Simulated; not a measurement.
Level of theory: DFT PBE, scalar-relativistic, plane waves, PAW. All cells share a 420 eV cutoff and Γ-centred k meshes spaced at most about 0.3 Å⁻¹ (about 0.25 or finer for metals, 2π included). No spin polarisation.

Each guess is relaxed in cell and atoms at zero pressure, on a coarse mesh first where it starts far from rest and then on a converged one. The steps can't lower the symmetry of the start, but it can rise. Energies are static (0 K, no zero-point motion).

Two unrelaxed guesses for Ge3SbSe:

A.

```xyz
5
Lattice="4.9248 0.0000 0.0000 0.0000 4.9248 0.0000 0.0000 0.0000 4.9248" Properties=species:S:1:pos:R:3 pbc="T T T"
Ge    2.4624    0.0000    2.4624
Ge    0.0000    2.4624    2.4624
Ge    2.4624    2.4624    0.0000
Sb    2.4624    2.4624    2.4624
Se    0.0000    0.0000    0.0000
```

B.

```xyz
5
Lattice="4.8757 0.0000 0.0000 0.0000 4.8757 0.0000 0.0000 0.0000 4.8105" Properties=species:S:1:pos:R:3 pbc="T T T"
Ge    0.0000    2.4378    0.0000
Ge    2.4378    0.0000    0.0000
Ge    0.0000    0.0000    0.0000
Sb    0.0000    0.0000    2.4052
Se    2.4378    2.4378    2.4052
```

Question: Where do they end, and which end is lower?

Answer: B ends lower, by 228 meV/atom. A: Pm-3m at 23.9 Å³/atom → Pm-3m (antiperovskite type) at 31.0 Å³/atom; B: P4/mmm at 22.9 Å³/atom → P4/mmm at 26.8 Å³/atom. Counting Ge or Sb atoms around Se (for each partner element, those within 1.25 times its shortest distance or 1.15 times the sum of covalent radii, where it is the nearest in units of that sum or under 1.3; the shortest distance is added where it is long for a bond), the end of A has Se 12 from 3.8 Å and the end of B has Se 4 from 3.4 Å. The end of B holds Ge–Ge nets (shortest 2.43 Å); in the end of A the shortest Ge–Ge distance is 3.80 Å. End of A. Conventional cell: a = 5.372 Å. Around Ge lie 2 Sb at 2.69 Å, 4 Se at 3.80 Å and 8 Ge at 3.80 Å; around Sb lie 6 Ge at 2.69 Å; around Se lie 12 Ge at 3.80 Å (long contacts). End of B. Conventional cell: a = 4.867 Å, c = 5.663 Å. Around Ge on a site of symmetry mmm lie 2 Ge at 2.43 Å, 4 Ge at 3.44 Å, 4 Sb at 3.73 Å and 4 Se at 3.73 Å; Sb is surrounded by 2 Ge at 2.83 Å, 4 Se at 3.44 Å and 8 Ge at 3.73 Å; Se is surrounded by 4 Sb at 3.44 Å and 8 Ge at 3.73 Å; 1 more site not described.

Ends held by symmetry can be saddle points. Neither end is the lowest form computed: that has space group P4mm (No. 99) and lies 0.44 eV/atom below the better end. Even the lowest of the cells shown lies +0.70 eV/atom against the elements. These runs have no spin–orbit coupling, which can matter for Sb. Some structure types and database cells were kept out of the candidates from the start, so a known form may be missing.
